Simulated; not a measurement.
Input and command of a calculation (plane waves; scalar-relativistic PAW potentials unless the input names others):

```yaml
crystal:
  lattice:
    - [5.0549758353, 0.0, 0.0]
    - [0.0, 5.0549758353, 0.0]
    - [0.0, 0.0, 5.0549758353]
  atoms:
    - { symbol: Mo, position: [0.0, 0.5, 0.25] }
    - { symbol: Mo, position: [0.0, 0.5, 0.75] }
    - { symbol: Mo, position: [0.25, 0.0, 0.5] }
    - { symbol: Mo, position: [0.75, 0.0, 0.5] }
    - { symbol: Mo, position: [0.5, 0.75, 0.0] }
    - { symbol: Mo, position: [0.5, 0.25, 0.0] }
    - { symbol: W, position: [0.0, 0.0, 0.0] }
    - { symbol: W, position: [0.5, 0.5, 0.5] }
basis:
  ecutwfc: "350 eV"
kpoints:
  mp_grid: { grid: [8, 8, 8] }
hamiltonian:
  xc: pbe
scf:
  occupations: { method: gaussian, width: 0.005 }
  mixing: { algorithm: msr1, beta: 0.9 }
output:
  forces: true
  eigenvalues: true
  stress: true
relax:
  adjacent_minimum: "off"
  f_tol: 0.01
  max_steps: 80
  cell: { stress_tol: 0.05 }
```

```bash
dft run input.yaml --threads 1 --pin off --max-ram 2560MiB --backend cpu --events-out ev --progress --plain --runs-dir out
```

Abridged log:
```
Warning: basis.ecutwfc = 350 eV is below the records' recommended 420 eV, and the density's cutoff is lower with it unless basis.ecutrho_ratio is high enough to keep the records' density cutoff: compare with a run at a higher cutoff
The last accepted step is kept in <dir> (removed where the run ends without a failure and the disk answers)
Pseudopotentials: kind: paw
Pseudopotential: Mo, paw, valence charge 14, recommended cutoff 420 eV (normal)
Pseudopotential: W, paw, valence charge 14, recommended cutoff 420 eV (normal)
Functional definition: PBE
Crystal: 8 atoms, lattice volume = 129.169 Å³
Basis set: ecut = 350 eV, 1935 PW (Γ), exchange–correlation on 64×64×64 points (8 copies of the dense FFT grid, shifted against one another)
Bands: 68, of which v1, the nominal top of the filled ones, is band 56 counted from 1 (55 counted from 0)
Symmetry: 48 space group operations
Space group: Pm-3n (ITA 223), of the structure as read, at distance tolerance 5.1e-5 Å
k-points: 35 of 512
Initial density: superposition of atomic densities (neutral atoms: chi_scale 0, normalization atom), corrected by the library's trained network
Initial wavefunctions: pseudopotential atomic-orbital guess
Functional: x = pbe(κ = 0.804, μ = 0.21951497), c = pbe(β = 0.06672455)
SCF iter   1: F=—  HF=-50505.090761 eV  |F-HF|=—  |Δ(HF+E_count)|=         —  Δρ=4.76e-3  dr2=2.61e-2  ethr=1.77e-3  ⟨swp⟩=4.8  Hψ=8669  notcnv=0  defer=6
SCF iter   2: F=—  HF=-50505.087257 eV  |F-HF|=—  |Δ(HF+E_count)|=   3.50e-3  Δρ=2.63e-3  dr2=2.04e-2  ethr=2.33e-5  ⟨swp⟩=2.2  Hψ=3834  notcnv=0  defer=193
SCF iter   3: F=—  HF=-50505.084863 eV  |F-HF|=—  |Δ(HF+E_count)|=   2.39e-3  Δρ=1.11e-3  dr2=2.13e-3  ethr=1.82e-5  ⟨swp⟩=2.0  Hψ=3254  notcnv=0  defer=193
SCF iter   4: F=—  HF=-50505.084507 eV  |F-HF|=—  |Δ(HF+E_count)|=   3.56e-4  Δρ=2.62e-4  dr2=9.45e-5  ethr=1.91e-6  ⟨swp⟩=2.0  Hψ=3093  notcnv=0  defer=193
SCF iter   5: F=—  HF=-50505.084488 eV  |F-HF|=—  |Δ(HF+E_count)|=   1.97e-5  Δρ=5.09e-5  dr2=4.28e-6  ethr=8.44e-8  ⟨swp⟩=2.0  Hψ=2847  notcnv=0  defer=193
SCF iter   6: F=-50505.084487 eV  HF=-50505.084487 eV  |F-HF|=1.53e-8  |Δ(HF+E_count)|=   9.48e-7  Δρ=5.06e-6  dr2=3.61e-8  ethr=8.93e-11  ⟨swp⟩=7.9  Hψ=10609  notcnv=0
SCF 1 converged in 6 iterations: F = -50505.084487 eV  dr2 = 3.61e-8
relax step   1: F+E_penalty+E_count = -50505.08448656 eV  Δ(F+E_penalty+E_count) = +0.000e0 eV  max|allowed force component| = 3.614e-18 eV/Å  Δτ_max = 0.0000 Å  P = -0.143 GPa  Ω = 129.169 Å³  (6 SCF iters, dr2 threshold 1.00e-7 eV, accepted)
Crystal: 8 atoms, lattice volume = 128.916 Å³
Initial density: handed on by an earlier stage of this run
Initial wavefunctions: those handed on with the density
SCF iter   1: F=—  HF=-50505.084880 eV  |F-HF|=—  |Δ(HF+E_count)|=         —  Δρ=1.77e-4  dr2=7.68e-5  ethr=7.78e-8  ⟨swp⟩=2.7  Hψ=8933  notcnv=0
SCF iter   2: F=—  HF=-50505.084896 eV  |F-HF|=—  |Δ(HF+E_count)|=   1.62e-5  Δρ=1.74e-4  dr2=8.63e-5  ethr=6.86e-8  ⟨swp⟩=2.7  Hψ=3278  notcnv=0
   ...
SCF iter   4: F=—  HF=-50505.084677 eV  |F-HF|=—  |Δ(HF+E_count)|=   2.05e-6  Δρ=2.79e-6  dr2=9.40e-9  ethr=4.43e-10  ⟨swp⟩=2.2  Hψ=3248  notcnv=0
SCF iter   5: F=—  HF=-50505.084677 eV  |F-HF|=—  |Δ(HF+E_count)|=   1.16e-9  Δρ=6.34e-7  dr2=9.94e-10  ethr=8.39e-12  ⟨swp⟩=2.4  Hψ=4098  notcnv=0
SCF iter   6: F=-50505.084677 eV  HF=-50505.084677 eV  |F-HF|=7.28e-12  |Δ(HF+E_count)|=  1.31e-10  Δρ=5.85e-8  dr2=3.94e-12  ethr=1.00e-12  ⟨swp⟩=4.7  Hψ=9653  notcnv=0
SCF 3 converged in 6 iterations: F = -50505.084677 eV  dr2 = 3.94e-12
relax step   3: F+E_penalty+E_count = -50505.08467672 eV  Δ(F+E_penalty+E_count) = -1.902e-4 eV  max|allowed force component| = 1.879e-17 eV/Å  Δτ_max = 0.0000 Å  P =  0.000 GPa  Ω = 129.101 Å³  energy of the carried Pulay correction = +1.595e-4 eV  (6 SCF iters, accepted)
Initial wavefunctions: pseudopotential atomic-orbital guess (no wavefunctions were taken with the density)
SCF iter   1: F=—  HF=-50505.084563 eV  |F-HF|=—  |Δ(HF+E_count)|=         —  Δρ=2.21e-6  dr2=3.27e-9  ethr=1.27e-9  ⟨swp⟩=4.1  Hψ=16951  notcnv=0
SCF iter   2: F=—  HF=-50505.084568 eV  |F-HF|=—  |Δ(HF+E_count)|=   5.06e-6  Δρ=2.03e-6  dr2=8.12e-9  ethr=2.92e-12  ⟨swp⟩=2.5  Hψ=4469  notcnv=0
SCF iter   3: F=—  HF=-50505.084568 eV  |F-HF|=—  |Δ(HF+E_count)|=  8.29e-10  Δρ=8.42e-7  dr2=2.08e-10  ethr=2.92e-12  ⟨swp⟩=2.0  Hψ=3218  notcnv=0
SCF iter   4: F=—  HF=-50505.084568 eV  |F-HF|=—  |Δ(HF+E_count)|=  8.73e-11  Δρ=2.60e-7  dr2=9.22e-11  ethr=1.00e-12  ⟨swp⟩=3.5  Hψ=6488  notcnv=0
SCF iter   5: F=-50505.084568 eV  HF=-50505.084568 eV  |F-HF|=1.46e-11  |Δ(HF+E_count)|=    0.00e0  Δρ=2.18e-8  dr2=2.16e-13  ethr=1.00e-12  ⟨swp⟩=4.0  Hψ=6415  notcnv=0
SCF 4 converged in 5 iterations: F = -50505.084568 eV  dr2 = 2.16e-13
SCF converged after 5 iterations
Free energy (F): -50505.084568 eV
Harris-Foulkes:  -50505.084568 eV  (|F-HF|=1.46e-11)
Internal energy: -50505.084438 eV  (E = F + TS)
E sigma→0 (E₀):  -50505.084503 eV
Entropy (-TS):   -0.000129 eV (-0.016 meV/atom)
Fermi energy:    20.531343 eV
--- Forces (eV/Å), atoms counted from 1 ---
  atom   1  Mo     0.00000000     0.00000000     0.00000000
  atom   2  Mo     0.00000000     0.00000000     0.00000000
  atom   3  Mo     0.00000000     0.00000000     0.00000000
  atom   4  Mo     0.00000000     0.00000000     0.00000000
  atom   5  Mo     0.00000000     0.00000000     0.00000000
  atom   6  Mo     0.00000000     0.00000000     0.00000000
  atom   7  W      0.00000000     0.00000000     0.00000000
  atom   8  W      0.00000000     0.00000000     0.00000000
--- Stress (GPa, compression-positive) ---
       -0.002888       0.000000       0.000000
        0.000000      -0.002888       0.000000
        0.000000       0.000000      -0.002888
  P = ⅓ Tr σ = -0.0029 GPa (-0.029 kbar)
--- Relaxed structure (3 steps of the walk, 2 accepted, 1 SCFs on fresh bases) ---
  F+E_penalty+E_count = -50505.08456777 eV   max|allowed force component| = 2.082e-17 eV/Å   (the final SCF, on the basis selected at the relaxed cell)
  cell:  # Å, volume = 129.1005 Å³
    - [5.05408620, 0.0, 0.0]
    - [0.0, 5.05408620, 0.0]
    - [0.0, 0.0, 5.05408620]
  atoms:
    - { symbol: Mo, position: [0.0, 0.5, 0.25] }
    - { symbol: Mo, position: [0.0, 0.5, 0.75000000] }
    - { symbol: Mo, position: [0.25, 0.0, 0.5] }
    - { symbol: Mo, position: [0.75000000, 0.0, 0.5] }
    - { symbol: Mo, position: [0.5, 0.75000000, 0.0] }
    - { symbol: Mo, position: [0.5, 0.25, 0.0] }
    - { symbol: W, position: [0.0, 0.0, 0.0] }
    - { symbol: W, position: [0.5, 0.5, 0.5] }
```

Apart from outputs and empty bands, the input differs from a reference run on usual settings in basis.ecutwfc: 420 → "350 eV"; scf.mixing.algorithm: not typed → "msr1"; scf.mixing.beta: not typed → 0.9; scf.occupations.width: 0.1 → 0.005. The reference, at the same start, ended its own course with a relaxed volume of 16.13 Å³/atom, pressure 0.00 GPa, largest force 0.000 eV/Å, no gap on the mesh. This run converged in 22 SCF iterations over all its steps (reference: 25) with an energy at zero smearing 2.89 meV/atom above the reference's, a relaxed volume of 16.14 Å³/atom, pressure 0.00 GPa, largest force 0.000 eV/Å, no gap on the mesh. Its k mesh, for so narrow a smearing in a metal, and cutoff are looser than usual, and the result moved.

The run took 60 s on 1 thread of Arm Neoverse V2 (shared host), peak memory 0.47 GiB.